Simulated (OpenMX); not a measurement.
# InPd (Fm-3m) in OpenMX: a series of runs

One crystal, InPd, is run at these levels: PBE; tasks: single point.

All numbers are computed with OpenMX 3.8.5; they aren't measurements. Logs are shortened: lines on timing, memory, paths and dates and some standing lists are left out, and cuts for length are marked.

### 1 The crystal as given

The structure is cubic, space group Fm-3m (No. 225). Conventional cell: a = 5.492 Å, b = 5.492 Å, c = 5.492 Å, α = 90.00°, β = 90.00°, γ = 90.00°. Around In (site symmetry m-3m) lie 6 Pd at 2.75 Å. Around Pd (site symmetry m-3m) lie 6 In at 2.75 Å.

The cell was built by a generator and needn't be a form met in nature.

### 2 Single point, PBE

File InPd.dat:

```
System.CurrrentDirectory             ./
System.Name                          InPd
DATA.PATH                            ./DFT_DATA13
level.of.stdout                      1
level.of.fileout                     0
Species.Number                       2
<Definition.of.Atomic.Species
  In  In7.0-s3p2d2           In_PBE13
  Pd  Pd7.0-s3p2d2           Pd_PBE13
Definition.of.Atomic.Species>

Atoms.Number                         2
Atoms.SpeciesAndCoordinates.Unit     FRAC
<Atoms.SpeciesAndCoordinates
    1  In    0.0000000000    0.0000000000    0.0000000000   6.500  6.500
    2  Pd    0.5000000000    0.5000000000    0.5000000000   8.000  8.000
Atoms.SpeciesAndCoordinates>

Atoms.UnitVectors.Unit               Ang
<Atoms.UnitVectors
     0.0000000000    2.7460700000    2.7460700000
     2.7460700000    0.0000000000    2.7460700000
     2.7460700000    2.7460700000    0.0000000000
Atoms.UnitVectors>

scf.XcType                           GGA-PBE
scf.SpinPolarization                 off
scf.ElectronicTemperature            580.226
scf.energycutoff                     500.0
scf.maxIter                          100
scf.EigenvalueSolver                 band
scf.Kgrid                            7 7 7
scf.Mixing.Type                      rmm-diisk
scf.Init.Mixing.Weight               0.05
scf.Min.Mixing.Weight                0.001
scf.Max.Mixing.Weight                0.3
scf.Mixing.History                   25
scf.Mixing.StartPulay                8
scf.criterion                        1.0e-8
scf.stress.tensor                    on
MD.Type                              nomd
```

File InPd.std:

```
*******************************************************
 Welcome to OpenMX   Ver. 3.8.5
 Copyright (C), 2002-2014, T. Ozaki
 OpenMX comes with ABSOLUTELY NO WARRANTY.
 This is free software, and you are welcome to
 redistribute it under the constitution of the GNU-GPL.
*******************************************************

Automatic determination of Kerker_factor:   0.476836996398

<Input_std>  Your input file was normally read.
<Input_std>  The system includes 2 species and 2 atoms.

*******************************************************
                     PAO and VPS
*******************************************************

<SetPara_DFT>  PAOs of species In were normally found.
<SetPara_DFT>  PAOs of species Pd were normally found.
<SetPara_DFT>  VPSs of species In were normally found.
               In_PBE13.vps is j-dependent.
               In case of scf.SpinOrbit.Coupling=off,
               j-dependent pseudo potentials are averaged by j-degeneracy,
               which corresponds to a scalar relativistic treatment.
<SetPara_DFT>  VPSs of species Pd were normally found.
               Pd_PBE13.vps is j-dependent.
               In case of scf.SpinOrbit.Coupling=off,
               j-dependent pseudo potentials are averaged by j-degeneracy,
               which corresponds to a scalar relativistic treatment.

*******************************************************
     Fourier transform of PAO and projectors of VNL
*******************************************************

<FT_PAO>          Fourier transform of pseudo atomic orbitals
<FT_NLP>          Fourier transform of non-local projectors
<FT_ProExpn_VNA>  Fourier transform of VNA separable projectors
<FT_VNA>          Fourier transform of VNA potentials
[... 140 lines left out ...]
  Stress calculation #1
  Stress calculation #2
  Stress calculation #3
  Stress calculation #4
  Stress calculation #5
<MD= 1>  Total Energy
  Force calculation #6
  Force calculation #7

*******************************************************
                  Dipole moment (Debye)
*******************************************************

 Absolute D      278.25668521

                      Dx                Dy                Dz
 Total           -160.65157220     -160.65157204     -160.65157209
 Core             211.03907349      211.03907349      211.03907349
 Electron        -371.69064569     -371.69064553     -371.69064558
 Back ground       -0.00000000       -0.00000000       -0.00000000

*******************************************************
               Stress tensor (Hartree/bohr^3)
*******************************************************

      -0.00007779        0.00000379        0.00000454
       0.00000379       -0.00007779        0.00000454
       0.00000454        0.00000454       -0.00007779

*******************************************************
                Total Energy (Hartree) at MD = 1
*******************************************************

  Uele  =     -22.660443964392

  Ukin  =      87.687818266942
  UH0   =   -1862.218312997561
  UH1   =       0.005500957570
  Una   =     -69.724035153172
  Unl   =     -15.257402399291
  Uxc0  =     -12.015847984901
  Uxc1  =     -12.015847984901
  Ucore =    1727.372749611168
  Uhub  =       0.000000000000
  Ucs   =       0.000000000000
  Uzs   =       0.000000000000
  Uzo   =       0.000000000000
  Uef   =       0.000000000000
  UvdW  =       0.000000000000
  Utot  =    -156.165377684147

*******************************************************
             MD or geometry opt. at MD = 1
*******************************************************

outputting data on grids to files...

The calculation was normally finished.
```

Potentials or basis: OpenMX 2013 PBE set, In7.0-s3p2d2, Pd7.0-s3p2d2, grid cutoff 500 Ry.

The run is started by

```sh
openmx InPd.dat -nt 1 > InPd.std
```

InPd.out:

```text
Required cutoff energy (Ryd) for 3D-grids = 500.0000
      Used cutoff energy (Ryd) for 3D-grids = 484.8850, 484.8850, 484.8850
  Num. of grids of a-, b-, and c-axes = 42, 42, 42

  Num.Grid1.    42
  Num.Grid2.    42
  Num.Grid3.    42

  Cell_Volume =    279.486808140326 (Bohr^3)
  GridVol     =      0.003772362706 (Bohr^3)
  Cell vectors (bohr) of the grid cell (gtv)
    gtv_a =  0.000000000000,  0.123555234416,  0.123555234416
    gtv_b =  0.123555234416,  0.000000000000,  0.123555234416
    gtv_c =  0.123555234416,  0.123555234416,  0.000000000000
    |gtv_a| =  0.174733488213
    |gtv_b| =  0.174733488213
    |gtv_c| =  0.174733488213

***********************************************************

***********************************************************
                  SCF history at MD= 1
***********************************************************

   SCF=   1  NormRD=  1.000000000000  Uele= -22.140435720450
   SCF=   2  NormRD=  0.601778322810  Uele= -22.187000678860
   SCF=   3  NormRD=  0.533026859229  Uele= -22.249108283175
   SCF=   4  NormRD=  0.317001976722  Uele= -22.452446461010
   SCF=   5  NormRD=  0.209913246919  Uele= -22.545634142355
   SCF=   6  NormRD=  0.143358650379  Uele= -22.596218849928
   SCF=   7  NormRD=  0.099723678680  Uele= -22.623159844305
   SCF=   8  NormRD=  0.069731169961  Uele= -22.638130736810
   SCF=   9  NormRD=  0.002347977750  Uele= -22.659352111842
   SCF=  10  NormRD=  0.000958076442  Uele= -22.660073028487
   SCF=  11  NormRD=  0.001734827758  Uele= -22.661122718950
   SCF=  12  NormRD=  0.000024677247  Uele= -22.660444178290
   SCF=  13  NormRD=  0.000000529155  Uele= -22.660443727273
   SCF=  14  NormRD=  0.000000079994  Uele= -22.660443925258
   SCF=  15  NormRD=  0.000000010100  Uele= -22.660443959549
   SCF=  16  NormRD=  0.000000000607  Uele= -22.660443964392

***********************************************************
        Total energy (Hartree) at MD = 1
***********************************************************

  Uele.        -22.660443964392

  Ukin.         87.687818266942
  UH0.       -1862.218312997561
  UH1.           0.005500957570
  Una.         -69.724035153172
  Unl.         -15.257402399291
  Uxc0.        -12.015847984901
  Uxc1.        -12.015847984901
  Ucore.      1727.372749611168
  Uhub.          0.000000000000
  Ucs.           0.000000000000
  Uzs.           0.000000000000
  Uzo.           0.000000000000
  Uef.           0.000000000000
  UvdW           0.000000000000
  Utot.       -156.165377684147

  Note:
[... 19 lines left out ...]
  (see also PRB 72, 045121(2005) for the energy contributions)

  Chemical potential (Hartree)      -0.159573781936

***********************************************************
           Eigenvalues (Hartree) of SCF KS-eq.
***********************************************************

   Chemical Potential (Hatree) =  -0.15957378193603
   Number of States            =  28.99999999999993
   Eigenvalues
              Up-spin           Down-spin

   kloop=0
   k1=  -0.42857 k2=  -0.42857 k3=  -0.42857

    1   -2.00359992563932  -2.00359992563932
    2   -2.00353973541097  -2.00353973541097
    3   -2.00353972643515  -2.00353972643515
    4   -0.69823491665670  -0.69823491665670
    5   -0.69823489700443  -0.69823489700443
    6   -0.69593172114095  -0.69593172114095
[... 13 lines left out ...]
   20    0.14239138668181   0.14239138668181
   21    0.21141702995854   0.21141702995854
   [... 17 higher levels ...]

   kloop=1
   k1=  -0.42857 k2=  -0.42857 k3=  -0.28571

    1   -2.00340695950539  -2.00340695950539
    2   -2.00334577865345  -2.00334577865345
    3   -2.00329724459194  -2.00329724459194
    4   -0.69879138466634  -0.69879138466634
    5   -0.69851892124474  -0.69851892124474
    6   -0.69643835387926  -0.69643835387926
[... 13 lines left out ...]
   20    0.24712367748055   0.24712367748055
   21    0.29612088487534   0.29612088487534
   [... 17 higher levels ...]

   [... 169 further k-points ...]

   kloop=171
   k1=   0.00000 k2=  -0.00000 k3=   0.00000

    1   -2.00298662256263  -2.00298662256263
    2   -2.00289102000860  -2.00289102000860
    3   -2.00289101085224  -2.00289101085224
    4   -0.70091974040965  -0.70091974040965
    5   -0.70091972870261  -0.70091972870261
    6   -0.69773610123712  -0.69773610123712
[... 13 lines left out ...]
   20    0.29439136503997   0.29439136503997
   21    0.29439137250225   0.29439137250225
   [... 17 higher levels ...]

***********************************************************
                   Mulliken populations
***********************************************************

  Total spin moment (muB)   0.000000000

                    Up spin      Down spin     Sum           Diff
      1   In      6.519810808  6.519810808  13.039621617   0.000000000
      2   Pd      7.980189192  7.980189192  15.960378383   0.000000000

 Sum of MulP: up   =    14.50000 down          =    14.50000
              total=    29.00000 ideal(neutral)=    29.00000

  Decomposed Mulliken populations

    1   In          Up spin      Down spin     Sum           Diff
            multiple
  s           0    0.740184645  0.740184645   1.480369289   0.000000000
   sum over m      0.740184645  0.740184645   1.480369289   0.000000000
  s           1   -0.001310449 -0.001310449  -0.002620899   0.000000000
   sum over m     -0.001310449 -0.001310449  -0.002620899   0.000000000
  s           2   -0.000254921 -0.000254921  -0.000509842   0.000000000
   sum over m     -0.000254921 -0.000254921  -0.000509842   0.000000000
   sum over m+mul  0.738619274  0.738619274   1.477238548   0.000000000
  px          0    0.249897874  0.249897874   0.499795749   0.000000000
  py          0    0.249897160  0.249897160   0.499794321   0.000000000
  pz          0    0.249897334  0.249897334   0.499794668   0.000000000
   sum over m      0.749692369  0.749692369   1.499384738   0.000000000
  px          1   -0.017388659 -0.017388659  -0.034777319   0.000000000
  py          1   -0.017388591 -0.017388591  -0.034777183   0.000000000
  pz          1   -0.017388591 -0.017388591  -0.034777182   0.000000000
   sum over m     -0.052165841 -0.052165841  -0.104331683   0.000000000
   sum over m+mul  0.697526527  0.697526527   1.395053055   0.000000000
  d3z^2-r^2   0    0.995043069  0.995043069   1.990086139   0.000000000
  dx^2-y^2    0    0.995043059  0.995043059   1.990086118   0.000000000
  dxy         0    0.999117691  0.999117691   1.998235382   0.000000000
  dxz         0    0.999117690  0.999117690   1.998235381   0.000000000
  dyz         0    0.999117689  0.999117689   1.998235378   0.000000000
   sum over m      4.987439199  4.987439199   9.974878397   0.000000000
  d3z^2-r^2   1    0.010281003  0.010281003   0.020562006   0.000000000
  dx^2-y^2    1    0.010281037  0.010281037   0.020562074   0.000000000
  dxy         1    0.025221208  0.025221208   0.050442415   0.000000000
  dxz         1    0.025221226  0.025221226   0.050442452   0.000000000
  dyz         1    0.025221335  0.025221335   0.050442669   0.000000000
   sum over m      0.096225808  0.096225808   0.192451616   0.000000000
   sum over m+mul  5.083665007  5.083665007  10.167330014   0.000000000

    2   Pd          Up spin      Down spin     Sum           Diff
            multiple
  s           0    0.229240229  0.229240229   0.458480458   0.000000000
   sum over m      0.229240229  0.229240229   0.458480458   0.000000000
  s           1   -0.031665684 -0.031665684  -0.063331368   0.000000000
   sum over m     -0.031665684 -0.031665684  -0.063331368   0.000000000
  s           2   -0.000170678 -0.000170678  -0.000341356   0.000000000
   sum over m     -0.000170678 -0.000170678  -0.000341356   0.000000000
   sum over m+mul  0.197403867  0.197403867   0.394807733   0.000000000
  px          0    0.997397319  0.997397319   1.994794639   0.000000000
  py          0    0.997397321  0.997397321   1.994794642   0.000000000
  pz          0    0.997397320  0.997397320   1.994794641   0.000000000
   sum over m      2.992191961  2.992191961   5.984383921   0.000000000
  px          1    0.055373481  0.055373481   0.110746962   0.000000000
  py          1    0.055373277  0.055373277   0.110746554   0.000000000
  pz          1    0.055373332  0.055373332   0.110746665   0.000000000
   sum over m      0.166120090  0.166120090   0.332240181   0.000000000
   sum over m+mul  3.158312051  3.158312051   6.316624102   0.000000000
  d3z^2-r^2   0    0.886775411  0.886775411   1.773550822   0.000000000
  dx^2-y^2    0    0.886775299  0.886775299   1.773550598   0.000000000
  dxy         0    0.964435478  0.964435478   1.928870955   0.000000000
  dxz         0    0.964435538  0.964435538   1.928871077   0.000000000
  dyz         0    0.964435493  0.964435493   1.928870986   0.000000000
   sum over m      4.666857219  4.666857219   9.333714437   0.000000000
  d3z^2-r^2   1   -0.014783963 -0.014783963  -0.029567927   0.000000000
  dx^2-y^2    1   -0.014783981 -0.014783981  -0.029567961   0.000000000
  dxy         1   -0.004271983 -0.004271983  -0.008543966   0.000000000
  dxz         1   -0.004271975 -0.004271975  -0.008543950   0.000000000
  dyz         1   -0.004272043 -0.004272043  -0.008544085   0.000000000
   sum over m     -0.042383945 -0.042383945  -0.084767889   0.000000000
   sum over m+mul  4.624473274  4.624473274   9.248946548   0.000000000

***********************************************************
       xyz-coordinates (Ang) and forces (Hartree/Bohr)
***********************************************************

<coordinates.forces
  2
    1    In     0.00000   0.00000   0.00000  -0.000000000084 -0.000000000000 -0.000000000000
    2    Pd     2.74607   2.74607   2.74607   0.000000000084  0.000000000000 -0.000000000000
coordinates.forces>

***********************************************************
       Fractional coordinates of the final structure
***********************************************************

     1     In     0.00000000000000   0.00000000000000   0.00000000000000
     2     Pd     0.50000000000000   0.50000000000000   0.50000000000000
```

Wall time 63 s (1 thread of Arm Neoverse V2, shared host); peak memory 0.71 GiB.

What came out:

- Free energy: -4249.4838 eV
- Pressure: 2.3 GPa
- Band gap on the k mesh: none (metal or under the smearing width)

Caveat: the basis of atomic orbitals isn't converged, which shifts pressures, moduli and gaps.

[end of part 1 of 2]
